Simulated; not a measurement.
An input:

```yaml
crystal:
  lattice:
    - [14.0, 0.0, 0.0]
    - [0.0, 14.4, 0.0]
    - [0.0, 0.0, 14.8]
  atoms:
    - { symbol: Ti, position: [0.5, 0.5, 0.5], spin: 0.01 }
  symmetry: { detect: false, time_reversal: true }
hamiltonian:
  xc: r2scan
  pseudopotentials:
    kind: paw
    paw:
      Ti: "pseudopotentials/Ti.paw"
basis:
  ecutwfc: 500
  fft_grid_basis: typed
kpoints:
  mp_grid: { grid: [1, 1, 1], shift: [0, 0, 0] }
magnetization:
  spin_polarized: true
scf:
  occupations: { method: fermi_dirac, width: 0.01 }
output:
  write_density: true
  write_potential: true
  elf: true
  volumetric_format: npy
```

Terminal output

```
Engine: dft, x86_64-unknown-linux-gnu
Pseudopotentials: kind: paw
Pseudopotential: Ti, paw, valence charge 12, recommended cutoff 500 eV (meta_gga) 
Functional definition: r2SCAN
  parameter k0 = 0.174
  parameter k1 = 0.065
  parameter a1 = 4.9479
  exchange = r2scan_x(k0 = k0, k1 = k1, a1 = a1)
  correlation = r2scan_c
Crystal: 1 atoms, lattice volume = 2983.680 Å³
Basis set: ecut = 500 eV, 75747 PW (Γ), exchange–correlation on 432×432×432 points (64 copies of the dense FFT grid, shifted against one another)
Bands: 11, of which v1, the nominal top of the filled ones, is band 6 counted from 1 (5 counted from 0)
Symmetry: 1 space group operations
k-points: 1
Non-local potential: Ti, projectors of the file, l = 0: 3, l = 1: 2, l = 2: 3, l = 3: 1
PAW form: soft (Blöchl's): semilocal exchange-correlation on the pseudo side does not see the compensation charge
PAW frozen core: Ti, regenerated for the run's functional (the file was generated under x = pbe(κ = 0.804, μ = 0.2195149727645171), c = pbe(β = 0.06672455060314922))
PAW one-centre angular grid: Ti, 590 points (default); XC on 160 Gauss nodes
Initial density: superposition of atomic densities (neutral atoms: chi_scale 0, normalization atom)
Starting moments: Σ|m| = 0.01 μB on 1 of 1 site
Initial wavefunctions: pseudopotential atomic-orbital guess
Functional: x = r2scan, c = r2scan; τ floored in thin density (d = 2e-4 eV/Å³)
iter 1 solved again at ethr=2.19e-4 eV; its pass at ethr=3.10e-3 eV (dr2=2.63e-2 eV) is discarded
SCF iter   1: F=—  HF=-2497.443239 eV  |F-HF|=—  |Δ(HF+E_count)|=         —  Δρ=3.22e-3 (↑2.30e-3 ↓3.22e-3)  dr2=2.42e-2  dr2_τ=8.27e-3  dr2_m=1.96e-1  M=-0.019 μB ∫|m|=0.722 μB  β_m=0.30  ethr=2.19e-4  ⟨swp⟩=2.0  Hψ=190  notcnv=0
Mixer restart at iter 1: flushing history
SCF iter   2: F=—  HF=-2500.526660 eV  |F-HF|=—  |Δ(HF+E_count)|=         —  Δρ=9.89e-3 (↑8.48e-3 ↓9.89e-3)  dr2=2.30e-1  dr2_τ=1.09e-1  dr2_m=2.08e0  M=-2.000 μB ∫|m|=2.014 μB  β_m=1.00  ethr=2.02e-4  ⟨swp⟩=4.0  Hψ=52  notcnv=0
spin=Collinear: Resta preconditioning applied to the charge; magnetization (m = ρ↑ − ρ↓) channel mixes plain (no charge-response kernel on spin).
SCF iter   3: F=—  HF=-2499.314697 eV  |F-HF|=—  |Δ(HF+E_count)|=    1.21e0  Δρ=1.14e-3 (↑2.10e-4 ↓1.14e-3)  dr2=3.45e-2  dr2_τ=9.41e-4  dr2_m=1.02e-2  M=-2.000 μB ∫|m|=2.075 μB  β_m=1.00  ethr=4.17e-4  ⟨swp⟩=4.0  Hψ=60  notcnv=0
SCF iter   4: F=—  HF=-2499.328117 eV  |F-HF|=—  |Δ(HF+E_count)|=   1.34e-2  Δρ=2.94e-4 (↑2.94e-4 ↓2.56e-4)  dr2=8.19e-3  dr2_τ=1.04e-4  dr2_m=1.34e-4  M=-2.000 μB ∫|m|=2.099 μB  β_m=1.00  ethr=2.87e-4  ⟨swp⟩=3.5  Hψ=56  notcnv=0  κ⁻¹=1.0e0(r=1)
SCF iter   5: F=—  HF=-2499.337856 eV  |F-HF|=—  |Δ(HF+E_count)|=   9.74e-3  Δρ=1.31e-4 (↑1.31e-4 ↓8.55e-5)  dr2=7.28e-4  dr2_τ=1.21e-5  dr2_m=4.92e-5  M=-2.000 μB ∫|m|=2.113 μB  β_m=1.00  ethr=6.83e-5  ⟨swp⟩=8.0  Hψ=101  notcnv=0  defer=2  κ⁻¹=9.7e-2(r=2)
SCF iter   6: F=—  HF=-2499.341110 eV  |F-HF|=—  |Δ(HF+E_count)|=   3.25e-3  Δρ=6.51e-5 (↑6.51e-5 ↓6.15e-5)  dr2=1.93e-4  dr2_τ=4.24e-6  dr2_m=1.29e-5  M=-2.000 μB ∫|m|=2.119 μB  β_m=1.00  ethr=6.07e-6  ⟨swp⟩=5.5  Hψ=50  notcnv=0  defer=2  κ⁻¹=1.5e-3(r=3)
SCF iter   7: F=—  HF=-2499.342841 eV  |F-HF|=—  |Δ(HF+E_count)|=   1.73e-3  Δρ=6.29e-5 (↑4.53e-5 ↓6.29e-5)  dr2=5.76e-5  dr2_τ=2.02e-6  dr2_m=6.60e-5  M=-2.000 μB ∫|m|=2.127 μB  β_m=1.00  ethr=1.61e-6  ⟨swp⟩=3.5  Hψ=63  notcnv=0  defer=1  κ⁻¹=3.1e-4(r=4)
SCF iter   8: F=—  HF=-2499.343308 eV  |F-HF|=—  |Δ(HF+E_count)|=   4.67e-4  Δρ=7.08e-5 (↑5.20e-5 ↓7.08e-5)  dr2=6.09e-5  dr2_τ=2.38e-6  dr2_m=8.73e-5  M=-2.000 μB ∫|m|=2.129 μB  β_m=1.00  ethr=4.80e-7  ⟨swp⟩=2.5  Hψ=45  notcnv=0  defer=1  κ⁻¹=1.4e-1(r=4)
SCF iter   9: F=—  HF=-2499.348611 eV  |F-HF|=—  |Δ(HF+E_count)|=   5.30e-3  Δρ=1.38e-4 (↑1.04e-4 ↓1.38e-4)  dr2=5.23e-4  dr2_τ=1.27e-5  dr2_m=2.62e-4  M=-2.000 μB ∫|m|=2.159 μB  β_m=1.00  ethr=4.80e-7  ⟨swp⟩=4.0  Hψ=67  notcnv=0  defer=1  κ⁻¹=3.6e-2(r=5)
SCF iter  10: F=—  HF=-2499.355641 eV  |F-HF|=—  |Δ(HF+E_count)|=   7.03e-3  Δρ=2.09e-4 (↑1.87e-4 ↓2.09e-4)  dr2=3.46e-3  dr2_τ=2.25e-5  dr2_m=3.34e-4  M=-2.000 μB ∫|m|=2.207 μB  β_m=1.00  ethr=4.80e-7  ⟨swp⟩=4.5  Hψ=69  notcnv=0  defer=1  κ⁻¹=1.9e-1(r=5)
SCF iter  11: F=—  HF=-2499.361083 eV  |F-HF|=—  |Δ(HF+E_count)|=   5.44e-3  Δρ=3.10e-4 (↑3.09e-4 ↓3.10e-4)  dr2=1.01e-2  dr2_τ=9.12e-5  dr2_m=3.77e-4  M=-2.000 μB ∫|m|=2.300 μB  β_m=1.00  ethr=4.80e-7  ⟨swp⟩=4.5  Hψ=74  notcnv=0  defer=1
Mixer restart at iter 11: flushing history
SCF iter  12: F=—  HF=-2499.373586 eV  |F-HF|=—  |Δ(HF+E_count)|=   1.25e-2  Δρ=2.48e-4 (↑2.26e-4 ↓2.48e-4)  dr2=4.34e-3  dr2_τ=3.49e-5  dr2_m=1.98e-4  M=-2.000 μB ∫|m|=2.309 μB  β_m=1.00  ethr=4.80e-7  ⟨swp⟩=4.5  Hψ=68  notcnv=0  defer=1  κ⁻¹=1.0e0(r=1)
SCF iter  13: F=—  HF=-2499.388401 eV  |F-HF|=—  |Δ(HF+E_count)|=   1.48e-2  Δρ=2.12e-4 (↑1.77e-4 ↓2.12e-4)  dr2=1.71e-3  dr2_τ=2.16e-5  dr2_m=1.68e-4  M=-2.000 μB ∫|m|=2.343 μB  β_m=1.00  ethr=4.80e-7  ⟨swp⟩=4.0  Hψ=77  notcnv=0  defer=1  κ⁻¹=4.7e-2(r=2)
SCF iter  14: F=—  HF=-2499.402397 eV  |F-HF|=—  |Δ(HF+E_count)|=   1.40e-2  Δρ=2.09e-4 (↑1.68e-4 ↓2.09e-4)  dr2=1.42e-3  dr2_τ=1.97e-5  dr2_m=1.61e-4  M=-2.000 μB ∫|m|=2.397 μB  β_m=1.00  ethr=4.80e-7  ⟨swp⟩=4.5  Hψ=70  notcnv=0  defer=1  κ⁻¹=2.2e-2(r=3)
SCF iter  15: F=—  HF=-2499.406898 eV  |F-HF|=—  |Δ(HF+E_count)|=   4.50e-3  Δρ=2.10e-4 (↑1.68e-4 ↓2.10e-4)  dr2=1.38e-3  dr2_τ=1.92e-5  dr2_m=1.50e-4  M=-2.000 μB ∫|m|=2.415 μB  β_m=1.00  ethr=4.80e-7  ⟨swp⟩=3.0  Hψ=55  notcnv=0  defer=1  κ⁻¹=5.8e-4(r=4)
SCF iter  16: F=—  HF=-2499.409927 eV  |F-HF|=—  |Δ(HF+E_count)|=   3.03e-3  Δρ=1.94e-4 (↑1.56e-4 ↓1.94e-4)  dr2=1.09e-3  dr2_τ=1.63e-5  dr2_m=1.47e-4  M=-2.000 μB ∫|m|=2.420 μB  β_m=1.00  ethr=4.80e-7  ⟨swp⟩=3.0  Hψ=51  notcnv=0  defer=1  κ⁻¹=5.1e-4(r=5)
SCF iter  17: F=—  HF=-2499.425149 eV  |F-HF|=—  |Δ(HF+E_count)|=   1.52e-2  Δρ=1.35e-4 (↑1.13e-4 ↓1.35e-4)  dr2=1.05e-3  dr2_τ=8.77e-6  dr2_m=3.64e-5  M=-2.000 μB ∫|m|=2.488 μB  β_m=1.00  ethr=4.80e-7  ⟨swp⟩=4.0  Hψ=75  notcnv=0  defer=1  κ⁻¹=3.8e-4(r=6)
SCF iter  18: F=—  HF=-2499.428952 eV  |F-HF|=—  |Δ(HF+E_count)|=   3.80e-3  Δρ=9.56e-5 (↑8.37e-5 ↓9.56e-5)  dr2=5.79e-4  dr2_τ=4.60e-6  dr2_m=4.85e-5  M=-2.000 μB ∫|m|=2.515 μB  β_m=1.00  ethr=4.80e-7  ⟨swp⟩=9.0  Hψ=104  notcnv=0  defer=2  κ⁻¹=2.8e-4(r=7)
SCF iter  19: F=—  HF=-2499.431095 eV  |F-HF|=—  |Δ(HF+E_count)|=   2.14e-3  Δρ=7.75e-5 (↑7.30e-5 ↓7.75e-5)  dr2=1.88e-4  dr2_τ=4.39e-6  dr2_m=8.70e-5  M=-2.000 μB ∫|m|=2.555 μB  β_m=1.00  ethr=4.80e-7  ⟨swp⟩=9.5  Hψ=112  notcnv=0  defer=2  κ⁻¹=2.7e-4(r=8)
SCF iter  20: F=—  HF=-2499.432371 eV  |F-HF|=—  |Δ(HF+E_count)|=   1.28e-3  Δρ=3.67e-5 (↑3.67e-5 ↓3.35e-5)  dr2=6.02e-5  dr2_τ=8.91e-7  dr2_m=9.91e-6  M=-2.000 μB ∫|m|=2.546 μB  β_m=1.00  ethr=4.80e-7  ⟨swp⟩=4.0  Hψ=56  notcnv=0  defer=2  κ⁻¹=1.1e-3(r=8)
SCF iter  21: F=—  HF=-2499.432424 eV  |F-HF|=—  |Δ(HF+E_count)|=   5.26e-5  Δρ=4.34e-5 (↑3.22e-5 ↓4.34e-5)  dr2=3.49e-5  dr2_τ=1.21e-6  dr2_m=1.95e-5  M=-2.000 μB ∫|m|=2.556 μB  β_m=1.00  ethr=4.80e-7  ⟨swp⟩=3.5  Hψ=55  notcnv=0  defer=2  κ⁻¹=2.4e-3(r=8)
SCF iter  22: F=-2499.432829 eV  HF=-2499.432812 eV  |F-HF|=1.72e-5  |Δ(HF+E_count)|=   3.89e-4  Δρ=1.64e-5 (↑1.15e-5 ↓1.64e-5)  dr2=4.09e-6  dr2_τ=1.68e-7  dr2_m=2.97e-6  M=-2.000 μB ∫|m|=2.556 μB  ethr=2.91e-7  ⟨swp⟩=10.5  Hψ=205  notcnv=0
Mixer restart at iter 22: flushing history
iteration 22: the SCF's residuals had fallen too slowly under its mixing. It goes on by minimising its free energy, and can end on another state than longer mixing would; under `scf.algorithm: density_mixing` no SCF does so, but by `scf.convergence.dm_fallback`
SCF iter  23: F=—  HF=-2499.432848 eV  |F-HF|=—  |Δ(HF+E_count)|=   3.54e-5  Δρ=4.21e-6 (↑2.84e-6 ↓4.21e-6)  dr2=9.67e-7  dr2_τ=1.68e-8  dr2_m=1.27e-7  M=-2.000 μB ∫|m|=2.555 μB  ethr=3.41e-8  ⟨swp⟩=5.0  Hψ=261  notcnv=0
SCF iter  24: F=—  HF=-2499.432851 eV  |F-HF|=—  |Δ(HF+E_count)|=   3.82e-6  Δρ=1.24e-6 (↑7.81e-7 ↓1.24e-6)  dr2=6.62e-8  dr2_τ=2.23e-9  dr2_m=5.95e-9  M=-2.000 μB ∫|m|=2.554 μB  ethr=8.33e-10  ⟨swp⟩=5.0  Hψ=124  notcnv=0
SCF iter  25: F=-2499.432852 eV  HF=-2499.432852 eV  |F-HF|=1.71e-9  |Δ(HF+E_count)|=   1.18e-7  Δρ=3.41e-7 (↑1.75e-7 ↓3.41e-7)  dr2=3.15e-9  dr2_τ=1.70e-10  dr2_m=4.91e-10  M=-2.000 μB ∫|m|=2.554 μB  ethr=5.52e-10  ⟨swp⟩=3.5  Hψ=91  notcnv=0
SCF iter  26: F=-2499.432852 eV  HF=-2499.432852 eV  |F-HF|=1.63e-9  |Δ(HF+E_count)|=  5.05e-11  Δρ=3.39e-7 (↑1.74e-7 ↓3.39e-7)  dr2=3.12e-9  dr2_τ=1.67e-10  dr2_m=4.87e-10  M=-2.000 μB ∫|m|=2.554 μB  ethr=2.63e-11  ⟨swp⟩=1.0  Hψ=74  notcnv=0
SCF 1 converged in 26 iterations: F = -2499.432852 eV  dr2 = 3.12e-9
```

The run was cut off at its time limit.

Time and hardware: the run behind this was stopped at its time limit after 20 min of wall time on 4 threads of Intel Xeon Platinum 8259CL (Skylake/Cascade Lake). Command: `dft run input.yaml --threads 4 --pin off --max-ram 10240MiB --backend cpu --events-out ev --progress --plain --runs-dir out`. The host was shared, and the program was a development build.
